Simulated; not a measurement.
**Polymorphs of Ho₃N**

Computed with DFT PBE, scalar-relativistic, plane waves, PAW, and for the lanthanide a 4f-in-core norm-conserving potential. Settings: cutoff 690 eV, Γ-centred meshes spaced at most about 0.3 Å⁻¹, and about 0.25 Å⁻¹ or finer for metals (2π included), Gaussian smearing. No spin polarisation.

The zero of energy is the elements' standard structures at the same level (N₂ as a molecule); no fitted shifts are applied.

These are static total energies at zero pressure. Larger cells and other orderings weren't all tried, so the list isn't exhaustive.

Invented guesses were relaxed alike, and ends that match in structure were merged. ΔE counts from the first row. Coordination counts Ho atoms around N (those within 1.25 times the shortest such distance or 1.15 times the sum of covalent radii; a plus sign parts nearer from farther groups).

```tsv
#	reached from	type and space group	atoms	Å³/atom	coordination	ΔE (meV/atom)	gap on mesh (eV)
1	random cell	I4/mmm (No. 139)	4	22.2	N 6	0	0.00
2	Ba3N type (P6_3/mcm)	P6_3/mcm (No. 193)	8	24.1	N 6	29	0.00
3	random cell	P3m1 (No. 156)	4	25.8	N 4	72	0.00
4	random cell	P-62m (No. 189)	8	25.0	N 3+2	145	0.00
```

The lowest: Space group I4/mmm (No. 139), tetragonal, a = 3.543 Å, c = 14.154 Å. Ho on a site of symmetry 4mm is surrounded by 1 N at 2.31 Å and 12 Ho at 3.41–3.54 Å; around Ho on a site of symmetry 4/mmm lie 4 N at 2.51 Å and 12 Ho at 3.41–3.54 Å; around N lie 2 Ho at 2.31 Å and 4 Ho at 2.51 Å. Its energy over the elements is −0.75 eV/atom. Whether it is stable depends on the other phases of the system, which aren't compared here. An observed structure of this formula, if there is one, may be missing.

```
Ho N
1.0
    -1.77164    1.77164    7.07716
     1.77164   -1.77164    7.07716
     1.77164    1.77164   -7.07716
Ho N
3 1
Direct
  0.66355 0.66355 0.00000
  0.33645 0.33645 0.00000
  0.00000 0.00000 0.00000
  0.50000 0.50000 0.00000
```

The second: Space group P6_3/mcm (No. 193), hexagonal, a = 6.168 Å, c = 5.861 Å. Ho is surrounded by 2 N at 2.39 Å, 2 Ho at 3.26 Å, 4 Ho at 3.48 Å and 6 Ho at 3.72–3.79 Å; N is surrounded by 6 Ho at 2.39 Å and 2 N at 2.93 Å. Counting Ho atoms around N, the first and the second both have N 6. Cells relaxed within their symmetry can be saddle points. Some candidate types were left out of the draw beforehand, so a known form may be missing.

The lanthanide is trivalent by construction, without f bands, f moments or other valences. The reference runs of the other elements, and any phases without the lanthanide, used 420 eV, which shifts energies against them by under 10 meV/atom. The lanthanide's reference is the lowest of its hcp, dhcp and fcc cells.
